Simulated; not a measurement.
Run, PaCl4

Input file of the program:

```yaml
crystal:
  lattice:
    - [-4.218085, 4.218085, 3.803638]
    - [4.218085, -4.218085, 3.803638]
    - [4.218085, 4.218085, -3.803638]
  atoms:
    - { symbol: Cl, position: [0.361, 0.804, 0.557] }
    - { symbol: Cl, position: [0.804, 0.747, 0.443] }
    - { symbol: Cl, position: [0.747, 0.804, 0.943] }
    - { symbol: Cl, position: [0.804, 0.361, 0.057] }
    - { symbol: Cl, position: [0.639, 0.196, 0.443] }
    - { symbol: Cl, position: [0.196, 0.639, 0.943] }
    - { symbol: Cl, position: [0.253, 0.196, 0.057] }
    - { symbol: Cl, position: [0.196, 0.253, 0.557] }
    - { symbol: Pa, position: [0.125, 0.875, 0.25] }
    - { symbol: Pa, position: [0.875, 0.125, 0.75] }
  symmetry: { tolerance: 0.0003 }
kpoints:
  mp_grid: { grid: [6, 6, 6], shift: [0, 0, 0] }
  band_path:
    path:
      - [0.0, 0.0, 0.0]
      - [0.0, 0.0, 0.5]
      - [-0.5, 0.5, 0.5]
      - [0.0, 0.0, 0.0]
      - [0.45328611, 0.45328611, -0.45328611]
      - [-0.45328611, 0.54671389, 0.45328611]
      - [-0.5, 0.5, 0.5]
      - [0.0, 0.0, 0.5]
      - [0.25, 0.25, 0.25]
      - [0.0, 0.5, 0.0]
      - [0.0, 0.0, 0.0]
    npoints: 6
magnetization:
  spin_polarized: false
scf:
  occupations: { method: fermi_dirac }
  lower_state_search: "off"
  max_iter: 200
hamiltonian:
  pseudopotentials: { kind: paw }
  xc: pbe
basis:
  ecutwfc: 420
  fft_grid_basis: typed
output:
  forces: true
  stress: true
  eigenvalues: true
  bader: true
  populations: true
  elf: true
  write_potential: true
  volumetric_format: npy
  dos:
    e_range: [-12, 8]
    de: 0.05
    projected: { site_lists: { Cl: [Cl], Pa: [Pa] } }
checkpoint:
  read: saved_state
```

The run starts from an earlier solution of this cell. 

Output (shortened):

```
band count auto-derived: 59 (N_el = 82.0; filled up to band 41; 51 by the electrons, moments and atoms)
Pseudopotentials: kind: paw
Pseudopotential: Cl, paw, valence charge 7, recommended cutoff 420 eV (normal), Cl.paw
Pseudopotential: Pa, paw, valence charge 13, recommended cutoff 420 eV (normal), Pa.paw
Functional definition: PBE
  exchange = pbe_x(kappa = kappa, mu = beta*pi^2/3)
  correlation = pbe_c(beta = beta)
Crystal: 10 atoms, lattice volume = 270.701 Å³
Basis set: ecut = 420 eV, 5277 PW (Γ), exchange–correlation on 96×96×96 points (8 copies of the dense FFT grid, shifted against one another)
Bands: 59, of which v1, the nominal top of the filled ones, is band 41 counted from 1 (40 counted from 0)
Symmetry: 16 space group operations
Space group: I41/amd (ITA 141), of the structure as read, at distance tolerance 1.9e-3 Å
k-points: 30 of 216
Initial density: read from a saved state, or passed on in memory by an earlier SCF of this step, an earlier step, the calling program or the single point that the run made first
Functional: x = pbe(κ = 0.804, μ = 0.2195), c = pbe(β = 0.0667)
SCF iter   1: F=—  Δρ=5.92e-4  dr2=2.63e-4
SCF iter   2: F=—  Δρ=1.51e-4  dr2=1.26e-4
SCF iter   3: F=—  Δρ=7.05e-5  dr2=2.14e-5
SCF iter   4: F=—  Δρ=3.46e-5  dr2=4.56e-6
SCF iter   5: F=—  Δρ=1.98e-5  dr2=1.44e-6
SCF iter   6: F=—  Δρ=7.95e-6  dr2=1.78e-7
SCF iter   7: F=-35950.2108 eV  Δρ=2.91e-6  dr2=2.56e-8
Free energy (F): -35950.2108 eV
Harris-Foulkes:  -35950.2108 eV  (|F-HF|=6.53e-9)
Internal energy: -35949.6336 eV  (E = F + TS)
E sigma→0 (E₀):  -35949.9222 eV
Entropy (-TS):   -0.5773 eV (-57.725 meV/atom)
Fermi energy:    6.8137 eV
--- Per-component energies (eV) ---
  E_band       = -329.1578
  E_kinetic    = 1780.5885
  E_local      = -3597.1205  (includes V_loc(G=0)·N_el)
  E_nonlocal   = 624.3678
  E_hartree    = 1188.7442
  E_xc         = -1321.3224
  E_vxc        = -1324.7722  (∫ρ·V_xc dr)
  E_paw        = -30204.6889  (= ΣΔE_a)
  E_vpaw       = -189.7066  (= ΣTr[D̂ρ^β])
  E_aug_tail   = 0.0007  (compensation charges beyond the density's cutoff)
  E_ewald      = -4420.2030
  E_smearing   = -0.5773  (= −TS)
--- Forces (eV/Å), atoms counted from 1 ---
  atom   1  Cl     0.0000     0.3397    -0.1482
  atom   2  Cl    -0.3397     0.0000    -0.1482
  atom   3  Cl     0.0000    -0.3397    -0.1482
  atom   4  Cl     0.3397     0.0000    -0.1482
  atom   5  Cl     0.0000    -0.3397     0.1482
  atom   6  Cl    -0.3397     0.0000     0.1482
  atom   7  Cl     0.0000     0.3397     0.1482
  atom   8  Cl     0.3397     0.0000     0.1482
  atom   9  Pa     0.0000     0.0000     0.0000
  atom  10  Pa     0.0000     0.0000     0.0000
--- Stress (GPa, compression-positive) ---
        1.2674       0.0000       0.0000
        0.0000       1.2674       0.0000
        0.0000       0.0000       1.2030
  P = ⅓ Tr σ = 1.2459 GPa (12.459 kbar)
```

Origin: a known structure type with other elements, at an estimated volume, so it need not be a known compound. Caveats: many states at the Fermi level without spin polarisation, so a magnetic state may lie lower.

Cost: the run behind this (10 atoms in its input) took 1.9 min on one thread (processor not recorded). The program was a development build.
